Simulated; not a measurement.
Method: DFT PBE, scalar-relativistic, plane waves, PAW. Cutoff 420 eV, Γ-centred 10×10×4 mesh (6-atom cell), Gaussian smearing of 0.10 eV, no spin polarisation.

Formation energies are uncorrected and refer to the elements' standard structures at the same level.

Task: Suggest a trial structure for a tetragonal metal with formula Ca2In, with a formation energy near −0.33 eV/atom and a density near 3.25 g/cm³, in a cell of 6 atoms.

Result: Ca2In, space group P4/mmm (No. 123). Ca on a site of symmetry 4/mmm is surrounded by 8 In at 3.39 Å and 6 Ca at 3.77–3.91 Å; Ca on a site of symmetry 4mm has 4 In at 3.30 Å and 9 Ca at 3.77–3.91 Å; around Ca on a second site of symmetry 4/mmm lie 12 Ca at 3.91 Å and 2 In at 4.58 Å; around In lie 8 Ca at 3.30–3.39 Å, 5 In at 3.91–3.92 Å and 1 Ca at 4.58 Å.

```
CELL_PARAMETERS angstrom
3.90685 0.00000 0.00000
0.00000 3.90685 0.00000
0.00000 0.00000 13.07218
ATOMIC_POSITIONS crystal
Ca 0.50000 0.50000 0.00000
Ca 0.50000 0.50000 0.71138
Ca 0.00000 0.00000 0.50000
Ca 0.50000 0.50000 0.28862
In 0.00000 0.00000 0.14995
In 0.00000 0.00000 0.85005
```

- Volume per atom: 33.25 Å³
- Density: 3.25 g/cm³
- Formation energy: −0.33 eV/atom
- Gap on the 10×10×4 mesh of the 6-atom cell: 0 eV (a metal)

It was reached by relaxing an invented guess, and it needn't be the stable form of this composition. The answer needn't be unique; the calculation gave this one.

Symmetry constrained the relaxation, so the result can be a saddle point.

Wall times with 6 atoms in the input, where recorded: PBE single point, 13 s; PBE cell relaxation (2 runs), 95 s to 7 min each. They ran on one thread of Arm Neoverse N1. Launch command: `dft run input.yaml --threads 1 --pin off --max-ram 2560MiB --backend cpu --events-out ev --progress --plain --runs-dir out`. Each time covers all that its run computed. The hosts were shared with other jobs. The program was a development build.
